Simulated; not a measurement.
Computed with an electronic-structure code, DFT PBE, scalar-relativistic, plane waves, PAW. All cells share a 420 eV cutoff and Γ-centred k meshes spaced at most about 0.3 Å⁻¹ (about 0.25 or finer for metals, 2π included). No spin polarisation in the final relaxations.

These are static total energies at zero pressure.

Two forms of Si2Sn3 were relaxed alike.

A.

```cif
data_structure
_symmetry_space_group_name_H-M 'R-3m:H'
_symmetry_Int_Tables_number 166
_cell_length_a 3.7810
_cell_length_b 3.7810
_cell_length_c 29.2030
_cell_angle_alpha 90.000
_cell_angle_beta 90.000
_cell_angle_gamma 120.000
_cell_volume 361.54
loop_
_atom_site_label
_atom_site_type_symbol
_atom_site_symmetry_multiplicity
_atom_site_Wyckoff_symbol
_atom_site_fract_x
_atom_site_fract_y
_atom_site_fract_z
_atom_site_occupancy
Si1 Si 6 c 0.33333 0.66667 0.85097 1
Sn1 Sn 6 c 0.66667 0.33333 0.74759 1
Sn2 Sn 3 a 0.00000 0.00000 0.00000 1
```

B.

```cif
data_structure
_symmetry_space_group_name_H-M 'P6/mmm'
_symmetry_Int_Tables_number 191
_cell_length_a 3.1093
_cell_length_b 3.1093
_cell_length_c 14.1865
_cell_angle_alpha 90.000
_cell_angle_beta 90.000
_cell_angle_gamma 120.000
_cell_volume 118.78
loop_
_atom_site_label
_atom_site_type_symbol
_atom_site_symmetry_multiplicity
_atom_site_Wyckoff_symbol
_atom_site_fract_x
_atom_site_fract_y
_atom_site_fract_z
_atom_site_occupancy
Si1 Si 2 e 0.00000 0.00000 0.58416 1
Sn1 Sn 2 e 0.00000 0.00000 0.77876 1
Sn2 Sn 1 a 0.00000 0.00000 0.00000 1
```

Task: Which is lower in energy, and by how much?

Result: A is lower, by 188 meV/atom. A has space group R-3m (No. 166), 24.1 Å³/atom and no gap on its mesh; B has space group P6/mmm (No. 191), 23.8 Å³/atom and no gap. Counting Si atoms around Sn (those within 1.25 times the shortest such distance or 1.15 times the sum of covalent radii; a plus sign parts nearer from farther groups; the shortest distance is added where it is long for a bond; a slash parts the counts of unlike sites), A has Sn 3 from 3.0 Å/6+2 from 4.9 Å and B has Sn 1/2+12 from 5.9 Å. Even the lower one lies +0.19 eV/atom against the reference forms of the elements (uncorrected), so neither is stable at this level. In A, around Si lie 3 Si at 2.41 Å, 3 Sn at 2.95 Å and 3 Sn at 3.73 Å; Sn on a site of symmetry 3m is surrounded by 3 Si at 2.95 Å, 3 Sn at 3.22 Å, 3 Si at 3.73 Å and 6 Sn at 3.78 Å; around Sn on a site of symmetry -3m lie 6 Sn at 3.22 Å and 6 Sn at 3.78 Å. In B, Si is surrounded by 1 Si at 2.39 Å, 1 Sn at 2.76 Å and 6 Si at 3.11 Å; Sn on a site of symmetry 6mm has 1 Si at 2.76 Å and 7 Sn at 3.11–3.14 Å; Sn on a site of symmetry 6/mmm has 8 Sn at 3.11–3.14 Å. Both come from invented guesses.

Cells relaxed within their symmetry can be saddle points.

Of two of the runs behind this (PBE cell relaxation; inputs of 5 atoms), the shorter took 4.1 min of wall time and the longer 9 min, on one thread of Intel Xeon at 2.5 GHz (Skylake/Cascade Lake). Launch command: `dft run input.yaml --threads 1 --pin off --max-ram 2560MiB --backend cpu --events-out ev --progress --plain --runs-dir out`. The hosts were shared with other jobs. The program was a development build.
